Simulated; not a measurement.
Space group P-43m (No. 215). a = 4.771 Å, b = 4.771 Å, c = 4.771 Å, α = 90.00°, β = 90.00°, γ = 90.00°
| atom | site | symmetry | x | y | z |
| --- | --- | --- | --- | --- | --- |
| Cr | 1a | -43m | 0.0000 | 0.0000 | 0.0000 |
| B | 3c | -42.m | 0.0000 | 0.5000 | 0.5000 |
| P | 4e | .3m | 0.2675 | 0.7325 | 0.7325 |

Equation of state of this CrB₃P₄ structure (not necessarily the ground state), with shape and atoms relaxed at each volume where symmetry leaves them free. It has no gap at any of these volumes. Computed with DFT PBE, scalar-relativistic, plane waves, PAW.

Plane waves to 420 eV, a k mesh through Γ of 6×6×6 on the computed 8-atom cell and Gaussian smearing (0.10 eV); collinear spin from starting moments 2.3 0.0 0.0 0.0 0.0 0.0 0.0 0.0 μB.

| V (Å³/atom) | E − E(largest V) (meV/atom) | P (GPa) |
| --- | --- | --- |
| 11.945 | 48.54 | 20.40 |
| 12.352 | 4.91 | 14.15 |
| 12.759 | -24.18 | 8.77 |
| 13.166 | -40.49 | 4.08 |
| 13.574 | -45.65 | -0.01 |
| 13.981 | -41.04 | -3.54 |
| 14.388 | -28.09 | -6.57 |
| 14.931 | 0.00 | -9.96 |

Question: Fit a third-order Birch–Murnaghan equation, E = E0 + (9V0B0/16)·[(x − 1)³B0' + (x − 1)²(6 − 4x)] with x = (V0/V)^(2/3), to E(V).

Answer: V0 = 13.58 Å³/atom, B0 = 126 GPa, B0' = 3.7.

The cell was found from a structure generator's guess, not taken from experiment.

Of two of the runs behind this (PBE cell relaxation; inputs of 8 atoms), the shorter needed 20 s of wall time and the longer 33 s, on one thread of Intel Xeon Platinum 8488C (Sapphire Rapids). Launch command: `dft run input.yaml --threads 1 --pin off --max-ram 2560MiB --backend cpu --events-out ev --progress --plain --runs-dir out`. The hosts were shared, and the program was a development build.
